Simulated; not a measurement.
Computed with DFT PBE, scalar-relativistic, plane waves, PAW. Settings: cutoff 420 eV, Γ-centred meshes spaced at most about 0.3 Å⁻¹, and about 0.25 Å⁻¹ or finer for metals (2π included), Gaussian smearing. Spin is collinear.

Each guess is relaxed in cell and atoms at zero pressure, on a coarse mesh first where it starts far from rest and then on a converged one. The steps can't lower the symmetry of the start, but it can rise. Energies are static (0 K, no zero-point motion).

Two unrelaxed guesses for Sc5Mo:

A.

```
CELL_PARAMETERS angstrom
0.00000 3.72984 3.72984
3.72984 0.00000 3.72984
3.72984 3.72984 0.00000
ATOMIC_POSITIONS crystal
Sc 0.25000 0.25000 0.25000
Sc 0.12776 0.62408 0.62408
Sc 0.62408 0.62408 0.62408
Sc 0.62408 0.62408 0.12776
Sc 0.62408 0.12776 0.62408
Mo 0.00000 0.00000 0.00000
```

B.

```
CELL_PARAMETERS angstrom
5.60784 0.00000 0.00000
-2.80392 4.85653 0.00000
0.00000 0.00000 4.35575
ATOMIC_POSITIONS crystal
Sc 0.33333 0.66667 0.00000
Sc 0.66667 0.33333 0.00000
Sc 0.50000 0.00000 0.50000
Sc 0.50000 0.50000 0.50000
Sc 0.00000 0.50000 0.50000
Mo 0.00000 0.00000 0.00000
```

Task: Where do they end, and which end is lower?

Result: A ends lower, by 180 meV/atom. A: F-43m at 17.3 Å³/atom → F-43m at 22.4 Å³/atom; B: P6/mmm at 19.8 Å³/atom → P6/mmm at 23.5 Å³/atom. Counting all near atoms (those within 1.25 times the shortest distance at each site; a plus sign parts nearer from farther groups; a slash parts the counts of unlike sites), the end of A has Sc 6+6/16, Mo 16 and the end of B has Sc 4+4/12, Mo 6+12. End of A. Conventional cell: a = 8.133 Å. Sc on a site of symmetry 3m has 6 Sc at 2.83–2.92 Å, 3 Mo at 3.37 Å and 3 Sc at 3.38 Å; around Sc on a site of symmetry -43m lie 12 Sc at 3.38 Å and 4 Mo at 3.52 Å; around Mo lie 16 Sc at 3.37–3.52 Å. End of B. Conventional cell: a = 5.507 Å, c = 5.361 Å. Sc on a site of symmetry -6m2 has 9 Sc at 3.12–3.18 Å and 3 Mo at 3.18 Å; Sc on a site of symmetry mmm has 4 Sc at 2.75 Å and 4 Sc at 3.12 Å; Mo has 6 Sc at 3.18 Å.

Ends held by symmetry can be saddle points. Neither end is the lowest form computed: that has space group P4/nmm (No. 129) and lies 0.52 eV/atom below the better end. Even the lowest of the cells shown lies +0.56 eV/atom against the elements. The magnetic state reached may not be the lowest. Some candidate types were left out of the draw beforehand, so a known form may be missing.
